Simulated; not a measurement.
**Pb: settings compared**

The command:

```bash
dft run input.yaml --threads 1 --pin off --max-ram 2560MiB --backend cpu --events-out ev --progress --plain --runs-dir out
```

Input:

```yaml
crystal:
  lattice:
    - [0.0, 2.540285, 2.540285]
    - [2.540285, 0.0, 2.540285]
    - [2.540285, 2.540285, 0.0]
  atoms:
    - { symbol: Pb, position: [0.0, 0.0, 0.0] }
  symmetry: { tolerance: 0.0003 }
kpoints:
  mp_grid: { grid: [6, 6, 6], shift: [0, 0, 0] }
magnetization:
  spin_polarized: false
scf:
  occupations: { method: fermi_dirac }
hamiltonian:
  pseudopotentials: { kind: paw }
  xc: pbe
basis:
  ecutwfc: 420
output:
  forces: true
  stress: true
  eigenvalues: true
```

Origin of the cell: a known structure type with other elements, at an estimated volume, so it need not be a known compound.

The smearing width isn't typed, so it takes its default of 0.1 eV.

Output of this run (shortened):

```
Pseudopotentials: kind: paw
Pseudopotential: Pb, paw, valence charge 14, recommended cutoff 420 eV (normal), Pb.paw
Functional definition: PBE
  exchange = pbe_x(kappa = kappa, mu = beta*pi^2/3)
  correlation = pbe_c(beta = beta)
Crystal: 1 atoms, lattice volume = 32.785 Å³
Basis set: ecut = 420 eV, 645 PW (Γ), exchange–correlation on 50×50×50 points (8 copies of the dense FFT grid, shifted against one another)
Bands: 11, of which v1, the nominal top of the filled ones, is band 7 counted from 1 (6 counted from 0)
Symmetry: 48 space group operations
Space group: Fm-3m (ITA 225), of the structure as read, at distance tolerance 9.6e-4 Å
k-points: 16 of 216
Initial density: superposition of atomic densities (neutral atoms: chi_scale 0, normalization atom), corrected by the library's trained network
Functional: x = pbe(κ = 0.804, μ = 0.219515), c = pbe(β = 0.066725)
SCF iter   1: F=—  HF=-11906.345868 eV  Δρ=1.33e-3  dr2=7.55e-4
SCF iter   2: F=—  HF=-11906.345375 eV  Δρ=9.54e-4  dr2=3.29e-4
SCF iter   3: F=—  HF=-11906.345424 eV  Δρ=3.83e-4  dr2=6.52e-5
SCF iter   4: F=—  HF=-11906.345396 eV  Δρ=8.79e-5  dr2=3.34e-6
SCF iter   5: F=-11906.345395 eV  HF=-11906.345396 eV  Δρ=1.00e-5  dr2=2.68e-8
SCF iter   6: F=-11906.345396 eV  HF=-11906.345396 eV  Δρ=1.38e-6  dr2=8.28e-10
SCF 1 converged in 6 iterations: F = -11906.345396 eV  dr2 = 8.28e-10
SCF converged after 6 iterations
Free energy (F): -11906.345396 eV
Harris-Foulkes:  -11906.345396 eV  (|F-HF|=1.17e-9)
Internal energy: -11906.306445 eV  (E = F + TS)
E sigma→0 (E₀):  -11906.325920 eV
Entropy (-TS):   -0.038950 eV (-38.950 meV/atom)
Fermi energy:    9.959355 eV
--- Per-component energies (eV) ---
  E_band       = -51.134922
  E_kinetic    = 288.252632
  E_local      = -1067.038126  (includes V_loc(G=0)·N_el)
  E_nonlocal   = 349.451745
  E_hartree    = 422.244533
  E_xc         = -220.542125
  E_vxc        = -132.138529  (∫ρ·V_xc dr)
  E_paw        = -10405.196380  (= ΣΔE_a)
  E_vpaw       = -334.152908  (= ΣTr[D̂ρ^β])
  E_aug_tail   = 0.000053  (compensation charges beyond the density's cutoff)
  E_ewald      = -1273.478776
  E_smearing   = -0.038950  (= −TS)
  Σ components = -11906.345396   (vs F -11906.345396, Δ=0.00e0)
--- Forces (eV/Å), atoms counted from 1 ---
  atom   1  Pb    -0.000000     0.000000    -0.000000
  max |Σ_I F_I| component: 0.0 eV/Å
--- Stress (GPa, compression-positive) ---
        0.123797       0.000000      -0.000000
        0.000000       0.123797       0.000000
        0.000000       0.000000       0.123797
  P = ⅓ Tr σ = 0.1238 GPa (1.238 kbar)
```

The same input was run again with these changes:

1. `scf.initial_density.chi_scale` default → 0.3; `kpoints.mp_grid.shift` [0, 0, 0] → [0.5, 0.5, 0.5]
2. `scf.mixing.preconditioner` default → local_kerker
3. `scf.initial_density.chi_scale` default → 0.0; `kpoints.mp_grid.shift` [0, 0, 0] → [0.5, 0.5, 0.5]; `scf.occupations.width` default → 0.025
4. `scf.occupations` { method: fermi_dirac } → { method: methfessel_paxton, width: 2.0 }; `scf.max_iter` default → 75

| run | end | SCF iterations | P (GPa) | max force component (eV/Å) | moment (μB) | ΔE(σ→0) (meV/atom) |
| --- | --- | --- | --- | --- | --- | --- |
| base | converged | 6 | 0.12 | 0.000 | – | 0 |
| 1 | converged | 6 | -0.95 | 0.000 | – | -94.58 |
| 2 | converged | 6 | 0.12 | 0.000 | – | 0.00 |
| 3 | converged | 6 | -0.92 | 0.000 | – | -90.47 |
| 4 | converged | 5 | -0.96 | 0.000 | – | -55.52 |

Energies are compared only where functional, datasets, charge and starting cell are the same.

Not properties of the system: run 4 (a smearing of electronvolts).

Caveats of the base run: no spin-orbit coupling, though heavy elements are present; the k mesh is coarse if the cell is a metal.

Run 1: the k mesh keeps only part of the crystal's symmetry.
Run 3: the k mesh keeps only part of the crystal's symmetry.
Run 4: wide smearing.

Time of the base run: 0.59 s on 1 thread of Arm Neoverse V1 (shared host), peak memory 0.26 GiB, from the program's own first density.
